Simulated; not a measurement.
Method: DFT PBE, scalar-relativistic, plane waves, PAW. Settings: cutoff 420 eV, Γ-centred meshes spaced at most about 0.3 Å⁻¹, and about 0.25 Å⁻¹ or finer for metals (2π included), Gaussian smearing. No spin polarisation in the final relaxations.

All energies are static (0 K, no zero-point motion).

Compare these two cells of Li2GeN, each relaxed at this level.

A.

```yaml
crystal:
  lattice:
    - [3.14185, 0.00000, 0.00000]
    - [0.00000, 3.64247, 0.00000]
    - [0.00000, 0.00000, 4.80666]
  atoms:
    - { symbol: Li, position: [0.00000, 0.50000, 0.81177] }
    - { symbol: Li, position: [0.50000, 0.50000, 0.38084] }
    - { symbol: Ge, position: [0.00000, 0.00000, 0.27452] }
    - { symbol: N, position: [0.50000, 0.00000, 0.53287] }
```

B.

```yaml
crystal:
  lattice:
    - [4.04732, 0.00000, 0.00000]
    - [-2.02366, 3.50508, 0.00000]
    - [0.00000, 0.00000, 9.00629]
  atoms:
    - { symbol: Li, position: [0.33333, 0.66667, 0.50000] }
    - { symbol: Li, position: [0.66667, 0.33333, 0.50000] }
    - { symbol: Li, position: [0.00000, 0.00000, 0.22081] }
    - { symbol: Li, position: [0.00000, 0.00000, 0.77919] }
    - { symbol: Ge, position: [0.33333, 0.66667, 0.00000] }
    - { symbol: Ge, position: [0.66667, 0.33333, 0.00000] }
    - { symbol: N, position: [0.00000, 0.00000, 0.57410] }
    - { symbol: N, position: [0.00000, 0.00000, 0.42590] }
```

Task: Which form is favoured at zero pressure, and by what margin per atom?

Result: A is lower, by 155 meV/atom. A has space group Pmm2 (No. 25), 13.8 Å³/atom and no gap on its mesh; B has space group P6/mmm (No. 191), 16.0 Å³/atom and no gap. Counting Ge or Li atoms around N (for each partner element, those within 1.25 times its shortest distance or 1.15 times the sum of covalent radii, where it is the nearest in units of that sum or under 1.3), A has N 4 and B has N 1. B holds Ge–Ge nets (shortest 2.34 Å) and N–N pairs (shortest 1.33 Å); in A the shortest Ge–Ge distance is 3.14 Å and the shortest N–N distance is 3.14 Å. The denser one is the lower, and pressure would at first widen the difference. Both come from invented guesses. A third cell relaxed alike, in P-3m1, lies 31 meV/atom below the lower of the two.

In Pmm2 an odd number of electrons in the primitive cell allows no gap without spin; a larger cell or a magnetic state could open one. Cells relaxed within their symmetry can be saddle points.

Cost: 3 of the runs behind this (PBE cell relaxation; inputs of 4 to 8 atoms) needed 2.2 to 9.3 min of wall time each, on one thread of Intel Xeon at 2.5 GHz (Skylake/Cascade Lake). Launch command: `dft run input.yaml --threads 1 --pin off --max-ram 2560MiB --backend cpu --events-out ev --progress --plain --runs-dir out`. The hosts were shared, so the times are rough. The program was a development build.
